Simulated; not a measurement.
# What a trial cell of TlPb₃ relaxes into

Theory: DFT PBE, scalar-relativistic, plane waves, PAW.

The start puts TlPb₃ on the BiF3 (D0_3) structure type (Fm-3m, No. 225), with Tl in place of Bi, Pb in place of F, at a guessed volume.

Input of the last, converged step (default PAW datasets):

```yaml
crystal:
  lattice:
    - [0.0, 3.9954212609, 3.9954212609]
    - [3.9954212609, 0.0, 3.9954212609]
    - [3.9954212609, 3.9954212609, 0.0]
  atoms:
    - { symbol: Tl, position: [0.0, 0.0, 0.0] }
    - { symbol: Pb, position: [0.5, 0.5, 0.5] }
    - { symbol: Pb, position: [0.25, 0.25, 0.25] }
    - { symbol: Pb, position: [0.75, 0.75, 0.75] }
basis:
  ecutwfc: 420
kpoints:
  mp_grid: { grid: [10, 10, 10] }
hamiltonian:
  xc: pbe
scf:
  occupations: { method: gaussian, width: 0.1 }
output:
  forces: true
  stress: true
  eigenvalues: true
relax:
  adjacent_minimum: "off"
  f_tol: 0.01
  max_steps: 80
  cell: { stress_tol: 0.05 }
```

Launched as:

```bash
dft run input.yaml --threads 1 --pin off --max-ram 2560MiB --backend cpu --events-out ev --progress --plain --runs-dir out
```

Time: 24 s on 1 thread of Arm Neoverse V1 (shared host), peak memory 0.47 GiB.

End of the output:

```
SCF converged after 4 iterations
Free energy (F): -47163.255933 eV
Harris-Foulkes:  -47163.255933 eV  (|F-HF|=1.46e-11)
Internal energy: -47163.235896 eV  (E = F + TS)
E sigma→0 (E₀):  -47163.245915 eV
Entropy (-TS):   -0.020038 eV (-5.009 meV/atom)
Fermi energy:    9.992599 eV
--- Per-component energies (eV) ---
  E_band       = -150.424465
  E_kinetic    = 1198.058353
  E_local      = -4085.508556  (includes V_loc(G=0)·N_el)
  E_nonlocal   = 1365.719277
  E_hartree    = 1592.977375
  E_xc         = -892.001887
  E_vxc        = -538.156230  (∫ρ·V_xc dr)
  E_paw        = -41380.527531  (= ΣΔE_a)
  E_vpaw       = -1276.492316  (= ΣTr[D̂ρ^β])
  E_aug_tail   = 0.000176  (compensation charges beyond the density's cutoff)
  E_ewald      = -4961.953102
  E_smearing   = -0.020038  (= −TS)
  E_closure    = 0.000000  (closes the sum)
  Σ components = -47163.255933   (vs F -47163.255933, Δ=0.00e0)
--- Forces (eV/Å), atoms counted from 1 ---
  atom   1  Tl     0.00000000     0.00000000     0.00000000
  atom   2  Pb     0.00000000     0.00000000     0.00000000
  atom   3  Pb     0.00000000     0.00000000     0.00000000
  atom   4  Pb     0.00000000     0.00000000     0.00000000
  max |Σ_I F_I| component: 1.16e-18 eV/Å
--- Stress (GPa, compression-positive) ---
       -0.011445       0.000000       0.000000
        0.000000      -0.011445       0.000000
        0.000000       0.000000      -0.011445
  P = ⅓ Tr σ = -0.0114 GPa (-0.114 kbar)
--- Relaxed structure (1 steps of the walk, 1 accepted, 1 SCFs on fresh bases) ---
  F+E_penalty+E_count = -47163.25593335 eV   max|allowed force component| = 1.156e-18 eV/Å   (the final SCF, on the basis selected at the relaxed cell)
  cell:  # Å, volume = 127.5609 Å³
    - [0.0, 3.995421, 3.995421]
    - [3.995421, 0.0, 3.995421]
    - [3.995421, 3.995421, 0.0]
  atoms:
    - { symbol: Tl, position: [0.0, 0.0, 0.0] }
    - { symbol: Pb, position: [0.5, 0.5, 0.5] }
    - { symbol: Pb, position: [0.25, 0.25, 0.25] }
    - { symbol: Pb, position: [0.750000, 0.750000, 0.750000] }
```

Absolute energies hang on the potentials; compare differences alone.

The result has space group Fm-3m (No. 225). Tl is coordinated by 8 Pb at 3.46 Å and 6 Pb at 4.00 Å; Pb on Wyckoff site b (1 atom of the primitive cell) has 8 Pb at 3.46 Å and 6 Tl at 4.00 Å; Pb on Wyckoff site c (2 atoms of the primitive cell) has 4 Pb at 3.46 Å, 4 Tl at 3.46 Å and 6 Pb at 4.00 Å.

Against the elements it lies at 0.04 eV/atom. Formation energies are uncorrected and refer to the elements' standard structures at the same level.

The k mesh leaves about 4 meV/atom of noise in metals. Spin–orbit coupling is left out.

Symmetry constrained the relaxation, so the result can be a saddle point.